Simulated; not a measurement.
The calculation used an electronic-structure code, DFT PBE, scalar-relativistic, plane waves, PAW. All cells share a 420 eV cutoff and Γ-centred k meshes spaced at most about 0.3 Å⁻¹ (2π included). No spin polarisation.

All energies are static (0 K, no zero-point motion).

Two forms of Zn4SeO3 were relaxed alike.

A.

```xyz
16
Lattice="6.9362 0.0000 0.0000 -3.4681 6.0069 0.0000 0.0000 0.0000 5.6062" Properties=species:S:1:pos:R:3 pbc="T T T"
Zn    0.0000    4.0046    2.5167
Zn    1.5323    0.8847    2.0125
Zn    3.4681    4.2375    2.0125
Zn    5.4039    0.8847    2.0125
Zn    3.4681    2.0023    5.3197
Zn    0.0000    1.7693    4.8156
Zn    1.9358    5.1222    4.8156
Zn   -1.9358    5.1222    4.8156
Se    3.4681    2.0023    2.8623
Se    0.0000    4.0046    0.0592
O     0.0000    1.9242    2.8192
O    -1.8017    5.0448    2.8192
O     1.8017    5.0448    2.8192
O     1.6664    0.9621    0.0161
O     3.4681    4.0827    0.0161
O     5.2697    0.9621    0.0161
```

B.

```xyz
8
Lattice="-2.4666 2.4666 4.7760 2.4666 -2.4666 4.7760 2.4666 2.4666 -4.7760" Properties=species:S:1:pos:R:3 pbc="T T T"
Zn    1.4010    1.4010   -1.3383
Zn    1.0656    1.0656    3.4377
Zn    1.0656   -1.0656    6.1143
Zn   -1.0656    1.0656    6.1143
Se    0.0000    0.0000    0.0000
O     0.0000    0.0000    4.7760
O     2.4666    0.0000    2.3880
O     0.0000    2.4666    2.3880
```

Question: Which would you expect to be lower, and how large is the difference?

Answer: A is lower, by 14 meV/atom. A has Se and O ordered on wurtzite sites, space group P6_3mc (No. 186), 14.6 Å³/atom and a gap of 0.59 eV on its mesh; B has Se and O ordered on zinc blende sites, space group I-42m (No. 121), 14.5 Å³/atom and a gap of 0.48 eV. In A, Zn on a site of symmetry 3m has 3 O at 2.10 Å and 1 Se at 2.46 Å; Se has 4 Zn at 2.39–2.46 Å; O is surrounded by 4 Zn at 2.00–2.10 Å; 1 more site not described. In B, Zn is surrounded by 3 O at 2.02–2.05 Å and 1 Se at 2.39 Å; Se has 4 Zn at 2.39 Å; O on a site of symmetry -42m has 4 Zn at 2.02 Å; 1 more site not described. Both come from invented guesses.

Kohn–Sham gaps at this level usually fall short of measured ones. Cells relaxed within their symmetry can be saddle points.
